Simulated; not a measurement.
All numbers below come from an electronic-structure code, DFT PBE, scalar-relativistic, plane waves, PAW. All cells share a 420 eV cutoff and Γ-centred k meshes spaced about 0.3 Å⁻¹ or finer (0.25 for metals, 2π included). No spin polarisation.

Relaxed forms of In2Ge2O3:

Cell 1.

Space group R-3m:H (No. 166). a = 5.784 Å, b = 5.784 Å, c = 14.587 Å, α = 90.00°, β = 90.00°, γ = 120.00°
```tsv
atom	site	symmetry	x	y	z
In	3b	-3m	0.6667	0.3333	0.8333
In	3a	-3m	0.0000	0.0000	0.0000
Ge	6c	3m	0.3333	0.6667	0.9351
O	9e	.2/m	0.0000	0.5000	0.0000
```

Cell 2.

Space group P321 (No. 150). a = 5.226 Å, b = 5.226 Å, c = 7.875 Å, α = 90.00°, β = 90.00°, γ = 120.00°
```tsv
atom	site	symmetry	x	y	z
In	2c	3..	0.0000	0.0000	0.2674
Ge	2d	3..	0.3333	0.6667	0.6131
O	3f	.2.	0.6544	0.0000	0.5000
```

**Question.** How do gap and energy differ between these forms?

**Answer.** Gaps on the mesh: 1.44 eV for cell 2, 0.88 eV for cell 1. Lowest in energy is cell 2; cell 1 lies 99 meV/atom higher. The lowest form also has the widest gap. Counting O atoms around Ge and In (those within 1.25 times the shortest such distance or 1.15 times the sum of covalent radii, 1.27 where that leaves under three; the shortest distance is added where it exceeds 1.18 times the sum of covalent radii): cell 1 (R-3m, 20.1 Å³/atom) has In 6 from 2.9 Å, Ge 3; cell 2 (P321, 26.6 Å³/atom) has In 3 from 2.6 Å, Ge 3.

Gaps are read on each cell's k mesh and can be smaller between its points; Kohn–Sham gaps at this level usually fall short of measured ones. Weakly bound directions are ill-defined at this level, which has no dispersion term (P321), and this can change margins and order among such cells. With atoms moved at random, cell 1 went lower on a coarse mesh, which no converged run confirmed. With atoms moved at random, cell 2 came back. Some structure types and database cells were kept out of the candidates from the start, so a known form may be missing.

Wall time of the runs, where recorded: PBE cell relaxation (2 runs, 7 atoms), 23 to 58 s each on one thread; PBE phonon run, 4.2 min on 3 threads. They ran on AMD EPYC 9R45 (Zen 5). Launch command of the longest: `dft run input.yaml --threads 3 --pin off --max-ram 7680MiB --backend cpu --events-out ev --progress --plain --runs-dir out`. This isn't a like-for-like benchmark. The hosts were shared, and the program was a development build.
